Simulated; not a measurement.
# Calculated ²⁰⁹Bi nuclear quadrupole resonance for Bi12PbO20

Cell: a measured structure from the Crystallography Open Database (COD), ions relaxed with PBE at fixed cell.

```
CELL_PARAMETERS angstrom
-5.14600 5.14600 5.14600
5.14600 -5.14600 5.14600
5.14600 5.14600 -5.14600
ATOMIC_POSITIONS crystal
Bi 0.33553 0.19022 0.49704
Bi 0.69317 0.83848 0.50296
Bi 0.66447 0.16152 0.85469
Bi 0.30683 0.80978 0.14531
Bi 0.49704 0.33553 0.19022
Bi 0.50296 0.69317 0.83848
Bi 0.85469 0.66447 0.16152
Bi 0.14531 0.30683 0.80978
Bi 0.19022 0.49704 0.33553
Bi 0.83848 0.50296 0.69317
Bi 0.16152 0.85469 0.66447
Bi 0.80978 0.14531 0.30683
Pb 0.00000 0.00000 0.00000
O 0.37330 0.37330 0.37330
O 0.00000 0.00000 0.62670
O 0.62670 0.00000 0.00000
O 0.00000 0.62670 0.00000
O 0.73753 0.62383 0.38016
O 0.24367 0.35737 0.61984
O 0.26247 0.64263 0.88629
O 0.75633 0.37617 0.11371
O 0.38016 0.73753 0.62383
O 0.61984 0.24367 0.35737
O 0.88629 0.26247 0.64263
O 0.11371 0.75633 0.37617
O 0.62383 0.38016 0.73753
O 0.35737 0.61984 0.24367
O 0.64263 0.88629 0.26247
O 0.37617 0.11371 0.75633
O 0.76546 0.76546 0.76546
O 0.00000 0.00000 0.23454
O 0.23454 0.00000 0.00000
O 0.00000 0.23454 0.00000
```

Atoms are numbered from 1 in the order listed; like atoms form one site, named after its first atom.

Computed with an electronic-structure code: DFT, PBE, plane waves and PAW (field gradients read without the response of the frozen cores, which leaves them typically 4 to 6 % off), scalar-relativistic, 420 eV cutoff, Γ-centred 3×3×3 k-points, Fermi–Dirac smearing 0.02 eV.

²⁰⁹Bi: I = 9/2, Q = -516.0 mb (year-2017 value). Static lattice, zero field.

Task: The simulated lines lie at 34.0, 47.7, 74.2, 99.5 MHz. What are |C_Q|, η and |V_zz| at Bi?

Result: For I = 9/2 and η = 0 the lines are |C_Q|/24 times 1, 2, 3 and 4; η shifts the lowest up most. Here |C_Q| = 599 MHz, η = 0.22 and |V_zz| = 48.0 × 10²¹ V/m². The calculation gives V_zz negative; the lines don't show the sign. The site has 5 O at 2.10–2.57 Å.

At Bi V_zz points towards the open side of its shell (within 9°).

Spin–orbit coupling is left out, which by the program's warning shifts gradients at and beside heavy atoms such as Bi by some per cent, and by up to a factor of two. Newer work puts Q(²⁰⁹Bi) near −420 mb, which would lower these couplings by about a fifth. The database positions were far from equilibrium, so the relaxed structure may not be the compound's real one.

Run time: the run behind this (33 atoms in its input) took 96 s of wall time on one thread of Arm Neoverse V1, with a peak memory of 1.1 GiB. The command was `dft run input.yaml --threads 1 --pin off --max-ram 3072MiB --backend cpu --events-out ev --progress --plain --runs-dir out`. The host was shared, so the time is rough. The program was a development build.
